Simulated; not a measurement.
Structure: SiF as a chair-type functionalised monolayer, at its r2SCAN minimum. The sheet's in-plane cell has a = 3.928 Å, b = 3.928 Å (γ = 120.0°), and its outermost atoms lie 3.93 Å apart along the normal. Si is surrounded by 1 F at 1.61 Å and 3 Si at 2.38 Å; F is surrounded by 1 Si at 1.61 Å.

```
CELL_PARAMETERS angstrom
3.92795 0.00000 0.00000
-1.96398 3.40171 0.00000
0.00000 0.00000 31.25120
ATOMIC_POSITIONS crystal
Si 0.33333 0.66667 0.33131
Si 0.66667 0.33333 0.30866
F 0.33333 0.66667 0.38282
F 0.66667 0.33333 0.25716
```
The sheet repeats along a and b alone.

The questions ask for values computed with an electronic-structure code on this geometry. All values are calculated for a non-magnetic cell, which may be hypothetical.

Given (12×12×1 mesh): The PBE gap is direct at Γ: 0.60 eV.

Q: How does the gap change from PBE to LDA (12×12×1)?

A: LDA gives a direct gap of 0.45 eV at Γ. The gap differs by -0.15 eV from PBE's.

Q: Estimate the gap with r2SCAN on 12×12×1.

A: With r2SCAN the gap is 0.83 eV and direct, at Γ. The gap differs by +0.23 eV from PBE's.

Q: Estimate the gap with HSE06 on 6×6×1.

A: HSE06 gives a direct gap of 1.50 eV at Γ. The gap differs by +0.90 eV from PBE's.

Q: What does PBE0 give for the gap (6×6×1 mesh)?

A: PBE0 gives a direct gap of 2.20 eV at Γ. The gap differs by +1.60 eV from PBE's.

Q: Roughly how does the cost of the HSE06 run (6×6×1) compare with r2SCAN's (12×12×1)?

A: About 16 times as much (16 core-minutes against 60 core-seconds, on 4 threads of Intel(R) Xeon(R) Processor @ 2.50GHz (Skylake/Cascade Lake), on a shared host).

The meshes of the hybrids are coarse, so their gaps aren't converged to the digits shown.

For some runs the program warns that the potential is rough where the density is thin, which bears on empty states near the vacuum.
